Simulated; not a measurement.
The calculation used an electronic-structure code, DFT PBE, scalar-relativistic, plane waves, PAW. All cells share a 420 eV cutoff and Γ-centred k meshes spaced at most about 0.3 Å⁻¹ (about 0.25 or finer for metals, 2π included). No spin polarisation in the final relaxations.

All energies are static (0 K, no zero-point motion). All come from trial cells, and lower structures may exist.

**Question.** Which of these relaxed structures of Zr3F2 is the lowest in energy?
1.

```cif
data_structure
_symmetry_space_group_name_H-M 'R-3m:H'
_symmetry_Int_Tables_number 166
_cell_length_a 5.8694
_cell_length_b 5.8694
_cell_length_c 9.3286
_cell_angle_alpha 90.000
_cell_angle_beta 90.000
_cell_angle_gamma 120.000
_cell_volume 278.32
loop_
_atom_site_label
_atom_site_type_symbol
_atom_site_symmetry_multiplicity
_atom_site_Wyckoff_symbol
_atom_site_fract_x
_atom_site_fract_y
_atom_site_fract_z
_atom_site_occupancy
Zr1 Zr 9 e 0.16667 0.33333 0.33333 1
F1 F 3 b 0.33333 0.66667 0.16667 1
F2 F 3 a 0.00000 0.00000 0.00000 1
```

2.

```cif
data_structure
_symmetry_space_group_name_H-M 'R32:H'
_symmetry_Int_Tables_number 155
_cell_length_a 5.5462
_cell_length_b 5.5462
_cell_length_c 9.6433
_cell_angle_alpha 90.000
_cell_angle_beta 90.000
_cell_angle_gamma 120.000
_cell_volume 256.89
loop_
_atom_site_label
_atom_site_type_symbol
_atom_site_symmetry_multiplicity
_atom_site_Wyckoff_symbol
_atom_site_fract_x
_atom_site_fract_y
_atom_site_fract_z
_atom_site_occupancy
Zr1 Zr 9 e 0.33333 0.31654 0.16667 1
F1 F 6 c 0.33333 0.66667 0.99024 1
```

3.

```cif
data_structure
_symmetry_space_group_name_H-M 'I4/mmm'
_symmetry_Int_Tables_number 139
_cell_length_a 4.8004
_cell_length_b 4.8004
_cell_length_c 7.7276
_cell_angle_alpha 90.000
_cell_angle_beta 90.000
_cell_angle_gamma 90.000
_cell_volume 178.08
loop_
_atom_site_label
_atom_site_type_symbol
_atom_site_symmetry_multiplicity
_atom_site_Wyckoff_symbol
_atom_site_fract_x
_atom_site_fract_y
_atom_site_fract_z
_atom_site_occupancy
Zr1 Zr 4 d 0.00000 0.50000 0.25000 1
Zr2 Zr 2 b 0.50000 0.50000 0.00000 1
F1 F 4 e 0.00000 0.00000 0.21229 1
```

4.

```cif
data_structure
_symmetry_space_group_name_H-M 'Pm-3m'
_symmetry_Int_Tables_number 221
_cell_length_a 4.5075
_cell_length_b 4.5075
_cell_length_c 4.5075
_cell_angle_alpha 90.000
_cell_angle_beta 90.000
_cell_angle_gamma 90.000
_cell_volume 91.58
loop_
_atom_site_label
_atom_site_type_symbol
_atom_site_symmetry_multiplicity
_atom_site_Wyckoff_symbol
_atom_site_fract_x
_atom_site_fract_y
_atom_site_fract_z
_atom_site_occupancy
Zr1 Zr 3 c 0.00000 0.50000 0.50000 1
F1 F 1 b 0.50000 0.50000 0.50000 1
F2 F 1 a 0.00000 0.00000 0.00000 1
```

**Answer.** 2. It has space group R32 (No. 155); the next, 3, with space group I4/mmm (No. 139), lies 99 meV/atom higher. Counting F atoms around Zr (those within 1.25 times the shortest such distance or 1.15 times the sum of covalent radii; a plus sign parts nearer from farther groups; a slash parts the counts of unlike sites), the lowest has Zr 2+2 and the next has Zr 2/4.

A magnetic state wasn't ruled out in cells without spin, among them Pm-3m. Cells relaxed within their symmetry can be saddle points. Some types were kept out of the candidates beforehand, so the set may lack a known form.

Run times: 4 of the runs behind this (PBE cell relaxation; inputs of 5 atoms) needed 41 s to 5.8 min of wall time each, on one thread of Intel Xeon Platinum 8259CL (Skylake/Cascade Lake). Launch command: `dft run input.yaml --threads 1 --pin off --max-ram 2560MiB --backend cpu --events-out ev --progress --plain --runs-dir out`. The hosts were shared, and the program was a development build.
